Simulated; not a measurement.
Input and command of a calculation (plane waves; scalar-relativistic PAW potentials unless the input names others):

```yaml
crystal:
  lattice:
    - [0.0, 4.422158618, 4.422158618]
    - [4.422158618, 0.0, 4.422158618]
    - [4.422158618, 4.422158618, 0.0]
  atoms:
    - { symbol: Ba, position: [0.0, 0.0, 0.0] }
    - { symbol: Ti, position: [0.5, 0.5, 0.5] }
    - { symbol: B, position: [0.25, 0.25, 0.25] }
    - { symbol: B, position: [0.75, 0.75, 0.75] }
    - { symbol: O, position: [0.7165381092, 0.2834618908, 0.2834618908] }
    - { symbol: O, position: [0.2834618908, 0.7165381092, 0.2834618908] }
    - { symbol: O, position: [0.2834618908, 0.7165381092, 0.7165381092] }
    - { symbol: O, position: [0.7165381092, 0.2834618908, 0.7165381092] }
    - { symbol: O, position: [0.2834618908, 0.2834618908, 0.7165381092] }
    - { symbol: O, position: [0.7165381092, 0.7165381092, 0.2834618908] }
basis:
  ecutwfc: 420
kpoints:
  mp_grid: { grid: [8, 8, 8] }
  KSPACING: 400
hamiltonian:
  xc: pbe
scf:
  occupations: { method: gaussian, width: 0.1 }
  max_iter: 60
output:
  forces: true
  eigenvalues: true
  stress: true
```

```bash
dft run input.yaml --threads 1 --pin off --max-ram 2560MiB --backend cpu --events-out ev --progress --plain --runs-dir out
```

**Question.** What will the program do with this input?

**Answer.** The program refuses it, because of a keyword of another program (kpoints.KSPACING: not typed → 400). Without that key it is accepted.

Abridged log:
```
Error: YAML parse error: error: line 21 column 3: unknown field `KSPACING`, expected one of mp_grid, list, band_path, initial_grid, further_shifts
  --> <input>:21:3
   |
19 | kpoints:
20 |   mp_grid: { grid: [8, 8, 8] }
21 |   KSPACING: 400
   |   ^ unknown field `KSPACING`, expected one of mp_grid, list, band_path, initial_grid, further_shifts
22 | hamiltonian:
23 |   xc: pbe
   |
```